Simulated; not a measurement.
Suppose MgC₂N₂ takes space group P-43m (No. 215), with Mg on 1a and 1b; C on 4e; N on 4e. The cell of MgC₂N₂ is invented: two interpenetrating cyanide-bridged diamond nets.

Computed with an electronic-structure code, DFT PBE, scalar-relativistic, plane waves, PAW. Cutoff 420 eV, Γ-centred mesh, Gaussian smearing, no spin polarisation.

Energies over the elements count from the elements' standard structures at the same level (N₂ as a molecule), with no fitted energy shifts.

Problem. Which cell and coordinates does it relax to?

Solution.

Space group P-43m (No. 215). a = 6.232 Å, b = 6.232 Å, c = 6.232 Å, α = 90.00°, β = 90.00°, γ = 90.00°
| atom | site | symmetry | x | y | z |
| --- | --- | --- | --- | --- | --- |
| Mg | 1a | -43m | 0.0000 | 0.0000 | 0.0000 |
| Mg | 1b | -43m | 0.5000 | 0.5000 | 0.5000 |
| C | 4e | .3m | 0.2023 | 0.2023 | 0.2023 |
| N | 4e | .3m | 0.3102 | 0.3102 | 0.3102 |

Mg on its first site has 4 C at 2.18 Å; Mg on its second site has 4 N at 2.05 Å; around C lie 1 N at 1.17 Å and 1 Mg at 2.18 Å; around N lie 1 C at 1.17 Å and 1 Mg at 2.05 Å. Another local minimum with the same sites may exist.

Problem. Where does its energy lie, and is it a metal?

Solution. The energy over the elements is −0.088 eV/atom and the gap on the 4×4×4 mesh of the 10-atom cell is 6.35 eV. A negative formation energy is needed for stability but isn't enough: competing phases decide.

The last run used Gaussian smearing of 0.02 eV. Kohn–Sham gaps at this level usually fall short of measured ones. The reference form of C is held partly by dispersion forces, which this level lacks. A structure relaxed within its symmetry needn't be a true minimum.

Wall times with 10 atoms in the input, where recorded: PBE single point, 11 s; PBE cell relaxation (2 runs), 60 to 69 s each. They ran on one thread of Arm Neoverse N1. Launch command: `dft run input.yaml --threads 1 --pin off --max-ram 2560MiB --backend cpu --events-out ev --progress --plain --runs-dir out`. The times give a sense of scale, and aren't a controlled comparison. The hosts were shared with other jobs. The program was a development build.
